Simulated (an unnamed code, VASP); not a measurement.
# Ni: VASP beside the unnamed code

```
CELL_PARAMETERS angstrom
4.03291 0.00000 0.00000
-2.01645 3.49260 0.00000
0.00000 0.00000 2.42548
ATOMIC_POSITIONS crystal
Ni 0.00000 0.00000 0.00000
Ni 0.33333 0.66667 0.50000
Ni 0.66667 0.33333 0.50000
```

Alike in both runs: task single point; functional PBEsol; k mesh 10 × 10 × 15; occupations fermi-dirac, width 0.1 eV; no spin polarisation.

|  | VASP | unnamed code |
| --- | --- | --- |
| version | VASP 6.6.1 | unnamed code |
| potentials or method | VASP PAW PBE potentials, release 64 (Ni) | plane waves (420 eV) with PAW, scalar-relativistic |
| plane-wave cutoff (eV) | 520 | 420 |
| valence electrons in the cell | 30 | 54 |

|  | VASP | unnamed code | unnamed code less VASP |
| --- | --- | --- | --- |
| pressure (GPa) | -14.0 | -14.2 | -0.23 |
| largest component of the traceless stress (GPa) | 0.20 | 0.26 | +0.060 |

With one functional, cell and mesh, what is left measures potentials, basis and numerics. The two sets of potentials don't hold the same shells in valence. The unnamed code warned: «pseudo_functional_mismatch».

Caveats: the PAW data sets were made with another functional, which shifts forces and pressure a little (VASP); the run has no spin polarisation. Spin polarisation is off, so any magnetic state and its effect on volume and gap are missing.

Cost of the runs:

- unnamed code: 5.7 s of wall time on 2 threads of an Intel Xeon Platinum 8375C (Ice Lake).

Each run was timed once on a shared host, so it is rough. A time includes anything else that the run computed. The unnamed code was a development build.
